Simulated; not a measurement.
# La started on a Ga site and Ga started on a La site in perovskite LaGaO3, 40 atoms, charge 0, part 2 of 3

unnamed code, PAW. Earlier steps stand in the parts before.

**3. HSE06 on the final geometry**

File in.yaml:

```yaml
crystal:
  lattice:
    - [7.729308, 0.000000, 0.000000]
    - [0.000000, 7.729308, 0.000000]
    - [0.000000, 0.000000, 7.729308]
  atoms:
    - { symbol: Ga, position: [0.969108, 0.971054, 0.983418] }
    - { symbol: Ga, position: [0.239452, 0.231084, 0.752308] }
    - { symbol: Ga, position: [0.256983, 0.771187, 0.237898] }
    - { symbol: Ga, position: [0.254857, 0.753413, 0.752915] }
    - { symbol: Ga, position: [0.756647, 0.247078, 0.246401] }
    - { symbol: Ga, position: [0.753362, 0.242024, 0.753581] }
    - { symbol: Ga, position: [0.749670, 0.768464, 0.251982] }
    - { symbol: Ga, position: [0.746655, 0.747153, 0.742426] }
    - { symbol: La, position: [0.004693, 0.965611, 0.514055] }
    - { symbol: La, position: [0.985311, 0.537397, 0.021959] }
    - { symbol: La, position: [0.001358, 0.477257, 0.539046] }
    - { symbol: La, position: [0.511746, 0.000893, 0.969193] }
    - { symbol: La, position: [0.507931, 0.035262, 0.486697] }
    - { symbol: La, position: [0.504269, 0.522561, 0.986800] }
    - { symbol: La, position: [0.496692, 0.519301, 0.471569] }
    - { symbol: La, position: [0.234276, 0.246087, 0.208585] }
    - { symbol: O, position: [0.169127, 0.107424, 0.965577] }
    - { symbol: O, position: [0.289867, 0.295616, 0.514374] }
    - { symbol: O, position: [0.308407, 0.772699, 0.992137] }
    - { symbol: O, position: [0.203995, 0.697357, 0.519175] }
    - { symbol: O, position: [0.812884, 0.163873, 0.996029] }
    - { symbol: O, position: [0.698529, 0.294822, 0.508411] }
    - { symbol: O, position: [0.723346, 0.781978, 0.993969] }
    - { symbol: O, position: [0.799963, 0.711770, 0.500146] }
    - { symbol: O, position: [0.973841, 0.327796, 0.285147] }
    - { symbol: O, position: [0.992748, 0.210961, 0.686282] }
    - { symbol: O, position: [0.001554, 0.801576, 0.176442] }
    - { symbol: O, position: [0.999948, 0.800879, 0.802298] }
    - { symbol: O, position: [0.524371, 0.232509, 0.194460] }
    - { symbol: O, position: [0.499201, 0.268161, 0.814001] }
    - { symbol: O, position: [0.507193, 0.789186, 0.287545] }
    - { symbol: O, position: [0.502963, 0.697602, 0.718686] }
    - { symbol: O, position: [0.241029, 0.987139, 0.330439] }
    - { symbol: O, position: [0.301382, 0.990230, 0.698323] }
    - { symbol: O, position: [0.272136, 0.534725, 0.222600] }
    - { symbol: O, position: [0.205439, 0.474266, 0.824166] }
    - { symbol: O, position: [0.776435, 0.008952, 0.313042] }
    - { symbol: O, position: [0.710888, 0.992221, 0.711807] }
    - { symbol: O, position: [0.719087, 0.518200, 0.207398] }
    - { symbol: O, position: [0.788178, 0.494224, 0.796974] }
  symmetry: { detect: false }
kpoints:
  mp_grid: { grid: [1, 1, 1], shift: [0.25, 0.25, 0.25] }
hamiltonian:
  xc: hse06
scf:
  occupations: { method: fermi_dirac, width: 0.01 }
output:
  forces: true
  eigenvalues: true
  populations: true
  eigenstates: { kpoints: [[0.25, 0.25, 0.25]], e_range: [-6.0, 6.0], localisation: true }
```

Launch:

```
$ dft run in.yaml --threads 8 --pin off --max-ram 13300MiB --runs-dir r --events-out ev --progress --plain
```

The program printed:

```text
La: projections on atomic orbitals take those of the free atom [Kr 4d10] 4f0 5s2 5p6 5d1 6s2, of charge +0.00 (hamiltonian.pseudopotentials.projection_atoms); the dataset's partial waves leave at most 1.9e-5 of an orbital's norm unspanned inside its sphere
Pseudopotentials: kind: paw
Functional definition: HSE06
  parameter a = 0.25
  parameter omega = 0.11/bohr
  exchange = pbe_x - a*pbe_x_sr(omega) + a*exact_x_sr(omega)
  correlation = pbe_c
Crystal: 40 atoms, lattice volume = 461.766 Å³
Basis set: ecut = 420 eV, 9045 PW (Γ), exchange–correlation on 108×108×108 points (8 copies of the dense FFT grid, shifted against one another)
Bands: 208, of which v1, the nominal top of the filled ones, is band 168 counted from 1 (167 counted from 0)
Symmetry: 1 space group operations
k-points: 1
Non-local potential: Ga, projectors of the file, l = 0: 2, l = 1: 2, l = 2: 3, l = 3: 1
Non-local potential: La, projectors of the file, l = 0: 3, l = 1: 2, l = 2: 2, l = 3: 3
Non-local potential: O, projectors of the file, l = 0: 2, l = 1: 2, l = 2: 1
PAW form: soft (Blöchl's): semilocal exchange-correlation on the pseudo side does not see the compensation charge
PAW frozen core: Ga, regenerated for the run's functional, and the local potential with it (the file was generated under x = pbe(κ = 0.804, μ = 0.2195149727645171), c = pbe(β = 0.06672455060314922))
PAW frozen core: La, regenerated for the run's functional, and the local potential with it (the file was generated under x = pbe(κ = 0.804, μ = 0.2195149727645171), c = pbe(β = 0.06672455060314922))
PAW frozen core: O, regenerated for the run's functional, and the local potential with it (the file was generated under x = pbe(κ = 0.804, μ = 0.2195149727645171), c = pbe(β = 0.06672455060314922))
PAW one-centre angular grid: Ga, 590 points (default); XC on 64 Gauss nodes
PAW one-centre angular grid: La, 590 points (default); XC on 64 Gauss nodes
PAW one-centre angular grid: O, 110 points (default); XC on 96 Gauss nodes
Initial density: superposition of atomic densities (neutral atoms: chi_scale 0, normalization atom), corrected by the library's trained network
Initial wavefunctions: pseudopotential atomic-orbital guess
Functional: x = pbe(κ = 0.804, μ = 0.2195149727645171), c = pbe(β = 0.06672455060314922), warm-up for x = pbe(κ = 0.804, μ = 0.2195149727645171) + 0.25 (exact − pbe) at short range (hse, ω = 0.20786987370883472 Å⁻¹), c = pbe(β = 0.06672455060314922); HSE06 as pw.x's `hse` composes it (authors' and Libxc's form: `xc: wpbeh`)
SCF iter   1: F=—  HF=-93923.530433 eV  |F-HF|=—  |Δ(HF+E_count)|=         —  Δρ=3.46e-3  dr2=5.50e-2  ethr=1.77e-3  ⟨swp⟩=5.0  Hψ=935  notcnv=0
preconditioner: auto → none  [insulator: Δε(μ)=3.891 eV  Ē_g=14.930 eV  σ=0.010 eV  W_gap=1.00  n_scr=146 (ndim 8)  ℏωp=31.7 eV  f_vac=0.001  D(μ)=0.00/eV (n_scr^D=0)]
SCF iter   2: F=—  HF=-93923.555895 eV  |F-HF|=—  |Δ(HF+E_count)|=   2.55e-2  Δρ=2.81e-3  dr2=4.05e-2  ethr=1.64e-5  ⟨swp⟩=5.0  Hψ=772  notcnv=0  defer=40
iter 3 solved again at ethr=9.80e-7 eV; its pass at ethr=1.21e-5 eV (dr2=3.29e-3 eV) is discarded
SCF iter   3: F=—  HF=-93923.548854 eV  |F-HF|=—  |Δ(HF+E_count)|=   7.04e-3  Δρ=1.21e-3  dr2=3.29e-3  ethr=9.80e-7  ⟨swp⟩=3.0  Hψ=1077  notcnv=0  defer=1
SCF iter   4: F=-93923.550236 eV  HF=-93923.550505 eV  |F-HF|=2.68e-4  |Δ(HF+E_count)|=   1.65e-3  Δρ=5.48e-4  dr2=8.74e-4  ethr=9.79e-7  ⟨swp⟩=8.0  Hψ=626  notcnv=0  defer=1
SCF 1 stopped early in 4 iterations: F = -93923.550236 eV  dr2 = 8.74e-4
Initial density: handed on by an earlier stage of this run
Initial wavefunctions: those handed on with the density
Functional: x = pbe(κ = 0.804, μ = 0.2195149727645171) + 0.25 (exact − pbe) at short range (hse, ω = 0.20786987370883472 Å⁻¹), c = pbe(β = 0.06672455060314922); HSE06 as pw.x's `hse` composes it (authors' and Libxc's form: `xc: wpbeh`)
Exchange kernel: α = 0.2500, screened, ω = 0.2079 Å⁻¹, Wigner–Seitz truncation, v(0) = 756.4176 eV·Å³, q-mesh 1×1×1, nearest image of the exchange supercell L = 7.73 Å, pair-density grid 40×40×40, without the augmentation charges, whose exchange is taken in its separable form (sized by the pseudopotential files, 54×54×54 at the most)
Frozen-core exchange: fock
SCF iter   1: F=—  HF=-93961.835519 eV  |F-HF|=—  |Δ(HF+E_count)|=         —  Δρ=1.45e-2  dr2=9.82e-1  ethr=2.60e-6  ⟨swp⟩=15.0  Hψ=1472  notcnv=0
preconditioner: auto → none  [insulator: Δε(μ)=5.745 eV  Ē_g=19.062 eV  σ=0.010 eV  W_gap=1.00  n_scr=146 (ndim 8)  ℏωp=31.7 eV  f_vac=0.001  D(μ)=0.00/eV (n_scr^D=0)]
SCF iter   2: F=—  HF=-93961.480217 eV  |F-HF|=—  |Δ(HF+E_count)|=   3.55e-1  Δρ=7.70e-3  dr2=1.45e-1  ethr=2.60e-6  ⟨swp⟩=7.0  Hψ=1029  notcnv=0  defer=39
SCF iter   3: F=—  HF=-93961.672204 eV  |F-HF|=—  |Δ(HF+E_count)|=   1.92e-1  Δρ=4.07e-3  dr2=4.80e-2  ethr=2.60e-6  ⟨swp⟩=11.0  Hψ=1079  notcnv=0
SCF iter   4: F=—  HF=-93961.659441 eV  |F-HF|=—  |Δ(HF+E_count)|=   1.28e-2  Δρ=1.63e-3  dr2=6.19e-3  ethr=2.60e-6  ⟨swp⟩=5.0  Hψ=758  notcnv=0
SCF iter   5: F=—  HF=-93961.658977 eV  |F-HF|=—  |Δ(HF+E_count)|=   4.64e-4  Δρ=3.76e-4  dr2=2.21e-3  ethr=1.29e-6  ⟨swp⟩=5.0  Hψ=559  notcnv=0
SCF iter   6: F=—  HF=-93961.672046 eV  |F-HF|=—  |Δ(HF+E_count)|=   1.31e-2  Δρ=1.07e-3  dr2=4.72e-3  ethr=1.95e-7  ⟨swp⟩=8.0  Hψ=1008  notcnv=0  defer=20
SCF iter   7: F=—  HF=-93961.670648 eV  |F-HF|=—  |Δ(HF+E_count)|=   1.40e-3  Δρ=1.96e-4  dr2=2.35e-4  ethr=1.95e-7  ⟨swp⟩=5.0  Hψ=736  notcnv=0
SCF iter   8: F=-93961.670574 eV  HF=-93961.670593 eV  |F-HF|=1.91e-5  |Δ(HF+E_count)|=   5.49e-5  Δρ=6.67e-5  dr2=6.86e-5  ethr=5.57e-8  ⟨swp⟩=4.0  Hψ=527  notcnv=0
SCF 2 stopped early in 8 iterations: F = -93961.670574 eV  dr2 = 6.86e-5
  Residual-converged pass: ⟨swp⟩=4.0  Hψ=712  notcnv=0  max |occ|·‖R‖ = 1.8e-6 eV (tolerance 6.7e-6 eV)  dr2=6.86e-5  dr2_onsite=2.05e-6  max |Δocc| = 0.0e0
[... from here the SCF cycle lines were not kept, up to the last twenty ...]
hybrid outer 1: dexx = +2.525e-1 eV, tail = 1.05e-3 eV
SCF iter   1: F=—  HF=-93961.658411 eV  |F-HF|=—  |Δ(HF+E_count)|=         —  Δρ=9.31e-5  dr2=5.34e-5  ethr=1.56e-6  ⟨swp⟩=10.0  Hψ=660  notcnv=0
preconditioner: auto → none  [insulator: Δε(μ)=5.689 eV  Ē_g=17.590 eV  σ=0.010 eV  W_gap=1.00  n_scr=146 (ndim 8)  ℏωp=31.0 eV  f_vac=0.002  D(μ)=0.00/eV (n_scr^D=0)]
SCF iter   2: F=—  HF=-93961.658409 eV  |F-HF|=—  |Δ(HF+E_count)|=   1.95e-6  Δρ=2.26e-5  dr2=2.98e-6  ethr=1.38e-8  ⟨swp⟩=4.0  Hψ=620  notcnv=0
SCF iter   3: F=—  HF=-93961.658424 eV  |F-HF|=—  |Δ(HF+E_count)|=   1.56e-5  Δρ=1.78e-5  dr2=9.01e-7  ethr=3.92e-10  ⟨swp⟩=8.0  Hψ=836  notcnv=0  defer=1
SCF iter   4: F=—  HF=-93961.658424 eV  |F-HF|=—  |Δ(HF+E_count)|=   1.44e-7  Δρ=7.81e-6  dr2=1.44e-7  ethr=2.55e-10  ⟨swp⟩=4.0  Hψ=448  notcnv=0
SCF iter   5: F=—  HF=-93961.658424 eV  |F-HF|=—  |Δ(HF+E_count)|=   2.98e-8  Δρ=3.49e-6  dr2=8.01e-8  ethr=2.92e-11  ⟨swp⟩=5.0  Hψ=555  notcnv=0
SCF iter   6: F=-93961.658424 eV  HF=-93961.658424 eV  |F-HF|=1.71e-8  |Δ(HF+E_count)|=   2.48e-7  Δρ=2.19e-6  dr2=2.07e-8  ethr=1.64e-11  ⟨swp⟩=8.0  Hψ=808  notcnv=0
SCF 3 converged in 6 iterations: F = -93961.658424 eV  dr2 = 2.07e-8
  Residual-converged pass: ⟨swp⟩=3.0  Hψ=409  notcnv=0  max |occ|·‖R‖ = 1.7e-6 eV (tolerance 2.0e-6 eV)  dr2=2.06e-8  dr2_onsite=1.44e-9  max |Δocc| = 0.0e0
hybrid outer 2: dexx = +1.487e-5 eV, tail = 3.06e-7 eV, Δε = 4.09e-3 eV (about 1.03e-4 eV left of the loop's levels), ΔF = 9.33e-3 eV/Å (tail 1.86e-3)
SCF iter   1: F=—  HF=-93961.658421 eV  |F-HF|=—  |Δ(HF+E_count)|=         —  Δρ=2.22e-6  dr2=1.89e-8  ethr=4.56e-10  ⟨swp⟩=12.0  Hψ=777  notcnv=0
preconditioner: auto → none  [insulator: Δε(μ)=5.690 eV  Ē_g=17.586 eV  σ=0.010 eV  W_gap=1.00  n_scr=146 (ndim 8)  ℏωp=31.0 eV  f_vac=0.002  D(μ)=0.00/eV (n_scr^D=0)]
SCF iter   2: F=-93961.658421 eV  HF=-93961.658421 eV  |F-HF|=6.98e-10  |Δ(HF+E_count)|=   4.51e-9  Δρ=5.69e-7  dr2=2.43e-9  ethr=5.16e-12  ⟨swp⟩=4.0  Hψ=481  notcnv=0
SCF 4 converged in 2 iterations: F = -93961.658421 eV  dr2 = 2.43e-9
  Residual-converged pass: ⟨swp⟩=2.0  Hψ=376  notcnv=0  max |occ|·‖R‖ = 2.9e-6 eV (tolerance 3.7e-6 eV)  dr2=2.45e-9  dr2_onsite=9.92e-11  max |Δocc| = 0.0e0
hybrid outer 3: dexx = +9.145e-9 eV, tail = 5.19e-9 eV, Δε = 5.02e-5 eV (about 8.11e-6 eV left of the loop's levels), ΔF = 9.84e-5 eV/Å (tail 1.65e-4)
NSCF: frozen V_eff on 1 k-points
hybrid SCF converged: 3 outer / 16 inner (+4 warm-up), last move |dexx| = 9.15e-9 eV, tail = 5.19e-9 eV
Stability not checked: this state was not tested for a lower state beside it, because the functional holds exact exchange (a hybrid, or Hartree-Fock), whose exchange loop this test does not read (fock_operator; see scf.lower_state_search)
Free energy (F): -93961.658421 eV
Harris-Foulkes:  -93961.658421 eV  (|F-HF|=6.98e-10)
Internal energy: -93961.658421 eV  (E = F + TS)
E sigma→0 (E₀):  -93961.658421 eV
Fermi energy:    13.492517 eV
--- Per-component energies (eV) ---
  E_band       = -61.460244
  E_kinetic    = 6780.593757
  E_local      = -23944.879891  (includes V_loc(G=0)·N_el)
  E_nonlocal   = 5367.775858
  E_hartree    = 10612.065789
  E_xc         = -2785.504304
  E_vxc        = -3146.010895  (∫ρ·V_xc dr)
  E_exx        = -1039.794248  (= α·E_x^exact, valence–valence)
  E_paw        = -62815.500043  (= ΣΔE_a)
  E_vpaw       = -4263.540034  (= ΣTr[D̂ρ^β])
  E_aug_tail   = 0.057589  (compensation charges beyond the density's cutoff)
  E_ewald      = -26135.370551
  E_core_change = -1.102367  (= ΣΔE_core)
  E_smearing   = -0.000000  (= −TS)
  E_closure    = -0.000010  (closes the sum)
  Σ components = -93961.658421   (vs F -93961.658421, Δ=-1.46e-11)
--- Forces (eV/Å), atoms counted from 1 ---
  atom   1  Ga     0.07910662     0.01255933    -0.02461253
  atom   2  Ga    -0.00399937    -0.02922382    -0.06120249
  atom   3  Ga     0.05871204     0.01411039    -0.02170404
  atom   4  Ga     0.07210912     0.08948412    -0.03449293
  atom   5  Ga    -0.00985452    -0.02516713     0.06300529
  atom   6  Ga     0.01504190    -0.01820786    -0.05922681
  atom   7  Ga    -0.07283772     0.02599872     0.00574345
  atom   8  Ga    -0.05614158     0.02851172     0.01378897
  atom   9  La     0.01681202     0.00816161    -0.00955838
  atom  10  La    -0.03558035     0.02611432    -0.00629662
  atom  11  La     0.01220305    -0.01122322    -0.03230172
  atom  12  La     0.00000513     0.01875201     0.00348667
  atom  13  La    -0.04009480    -0.00270105    -0.03329553
  atom  14  La     0.01185451     0.02550416    -0.01447886
  atom  15  La    -0.01754991    -0.00433509     0.01304941
  atom  16  La    -0.06302614    -0.08598862     0.04069921
  atom  17  O     -0.10843528     0.00208469    -0.06281619
  atom  18  O     -0.01148790    -0.01565856     0.18805757
  atom  19  O     -0.06448288    -0.00054445    -0.02831060
  atom  20  O      0.01257645     0.07875591     0.14886527
  atom  21  O      0.08919328    -0.08824222    -0.03179416
  atom  22  O      0.03887234    -0.04203560     0.03257182
  atom  23  O      0.03270398     0.03581018    -0.01898306
  atom  24  O     -0.04098603     0.05318743     0.04873400
  atom  25  O     -0.16961715    -0.06146876    -0.08640686
  atom  26  O     -0.00498818     0.03720130     0.09828720
  atom  27  O     -0.01715766     0.01140160    -0.05979255
  atom  28  O     -0.02949048     0.09932059     0.07582525
  atom  29  O      0.16615939    -0.03205940     0.01498182
  atom  30  O      0.02276971    -0.06700291    -0.00865092
  atom  31  O      0.04810644    -0.03432904    -0.03687196
  atom  32  O      0.06201050     0.02001305     0.03937066
  atom  33  O     -0.00379324    -0.17211620    -0.10467910
  atom  34  O     -0.05994512    -0.03893372     0.07891555
  atom  35  O     -0.00028128     0.17395039    -0.04819508
  atom  36  O      0.00226105    -0.08163026    -0.02853047
  atom  37  O     -0.02315537     0.00892877    -0.10865398
  atom  38  O      0.04997735    -0.03224736     0.07250941
  atom  39  O      0.05109684     0.08169810     0.02416074
  atom  40  O     -0.00866014    -0.00843055    -0.04120610
  max |Σ_I F_I| component: 8.66e-6 eV/Å
--- Band table (eV) ---
  k-point 0: bands = ["-21.4325", "-21.1565", "-21.0424", "-20.9833", "-20.9645", "-20.7914", "-20.6034", "-20.2472", "-9.6643", "-9.5359", "-9.4013", "-9.2880", "-9.2240", "-9.1424", "-8.8749", "-8.7605", "-8.6773", "-8.6072", "-8.4953", "-8.4554", "-8.3340", "-8.2612", "-8.2137", "-8.1395", "-8.1253", "-8.0427", "-7.9713", "-7.8827", "-7.8193", "-7.6936", "-7.6204", "-7.5795", "-4.8262", "-4.8048", "-4.7704", "-4.7203", "-4.6843", "-4.5923", "-4.5629", "-4.5050", "-4.4837", "-4.4466", "-4.3788", "-4.3620", "-4.3490", "-4.3193", "-4.3051", "-4.2885", "-4.2663", "-4.2516", "-4.2325", "-4.2209", "-4.1954", "-4.1872", "-4.1520", "-4.1354", "-4.1224", "-4.0893", "-4.0840", "-4.0561", "-4.0462", "-4.0114", "-3.9888", "-3.9587", "-3.9378", "-3.9244", "-3.9017", "-3.8908", "-3.8323", "-3.8172", "-3.7758", "-3.7180", "-3.6854", "-3.6134", "-3.5647", "-3.5099", "-3.4323", "-3.3850", "-3.3707", "-3.2607", "-3.2132", "-3.1450", "-3.0942", "-3.0774", "-3.0180", "-2.9306", "-2.8501", "-2.7515", "-2.6915", "-2.5793", "-2.5342", "-2.3903", "-2.3353", "-2.0659", "-1.8875", "-1.8127", "2.9993", "3.8398", "4.0601", "4.1387", "4.5444", "4.7815", "4.8304", "5.3485", "5.9193", "6.1344", "6.2345", "6.3823", "6.4582", "6.5063", "6.6133", "6.7151", "6.7902", "6.8865", "6.9991", "7.0707", "7.1620", "7.3100", "7.4280", "7.5074", "7.5533", "7.6231", "7.7050", "7.7647", "7.8162", "8.0082", "8.0903", "8.0958", "8.2191", "8.3153", "8.3676", "8.4066", "8.4770", "8.5210", "8.5784", "8.6786", "8.6937", "8.7639", "8.7794", "8.8882", "8.9511", "8.9912", "9.1257", "9.1564", "9.1815", "9.2583", "9.2978", "9.3410", "9.3679", "9.4599", "9.5268", "9.5665", "9.6326", "9.6713", "9.7296", "9.7744", "9.8302", "9.8761", "9.9034", "9.9717", "10.0146", "10.0586", "10.1313", "10.2000", "10.2313", "10.3129", "10.4791", "10.6477", "16.3373", "16.7704", "17.0223", "17.2717", "17.4613", "17.5404", "17.6945", "17.8948", "17.9364", "17.9662", "18.0415", "18.1248", "18.1682", "18.2003", "18.2596", "18.3385", "18.3896", "18.4167", "18.4650", "18.5025", "18.5169", "18.5618", "18.5926", "18.6184", "18.6547", "18.6715", "18.6929", "18.7197", "18.7359", "18.7686", "18.7793", "18.8044", "18.8220", "18.8364", "18.8594", "18.9079", "18.9201", "18.9497", "18.9694", "18.9844"]
--- Löwdin populations: 40 sites ---
  site symbol       q [e]
     0     Ga     11.9229
     1     Ga     12.0355
     2     Ga     12.0275
     3     Ga     12.0242
     4     Ga     12.0331
     5     Ga     12.0239
     6     Ga     12.0342
     7     Ga     12.0347
     8     La      9.8482
     9     La      9.8501
    10     La      9.8970
    11     La      9.8645
    12     La      9.8918
    13     La      9.8844
    14     La      9.8377
    15     La     10.2190
    16      O      6.6374
    17      O      6.6315
    18      O      6.6488
    19      O      6.6528
    20      O      6.6925
    21      O      6.6589
    22      O      6.6585
    23      O      6.6634
    24      O      6.5751
    25      O      6.6312
    26      O      6.6476
    27      O      6.6658
    28      O      6.6165
    29      O      6.6469
    30      O      6.6834
    31      O      6.6532
    32      O      6.5667
    33      O      6.6458
    34      O      6.6191
    35      O      6.6677
    36      O      6.6685
    37      O      6.6583
    38      O      6.6561
    39      O      6.6458
  spilling = 0.003213 (of n_electrons = 336.000000)
```

It took 41 s on 8 threads of AMD EPYC 9R45, shared host; peak memory 2.3 GiB.

Top filled level 10.648 eV, lowest empty level 16.337 eV: 5.69 eV apart at the single k point (¼, ¼, ¼).

The states next to the gap (eigenstates.tsv), from the top filled level:

| level (eV) | spin | filling | atoms sharing it | main element | its share | largest atom |
| --- | --- | --- | --- | --- | --- | --- |
| -0.52 | both | 2.00 | 18.1 | O | 0.90 | O33 (0.13) |
| -0.45 | both | 2.00 | 17.8 | O | 0.90 | O22 (0.12) |
| -0.42 | both | 2.00 | 18.0 | O | 0.91 | O39 (0.16) |
| -0.33 | both | 2.00 | 20.0 | O | 0.91 | – |
| -0.17 | both | 2.00 | 16.9 | O | 0.90 | O39 (0.14) |
| 0.00 | both | 2.00 | 7.4 | O | 0.89 | O17 (0.26) |
| 5.69 | both | 0.00 | 23.8 | O | 0.50 | Ga1 (0.13) |
| 6.12 | both | 0.00 | 9.3 | La | 0.55 | La10 (0.25) |

The largest force by HSE06 is 0.20 eV/Å, on O33: the geometry is not this level's minimum.

[end of part 2 of 3]
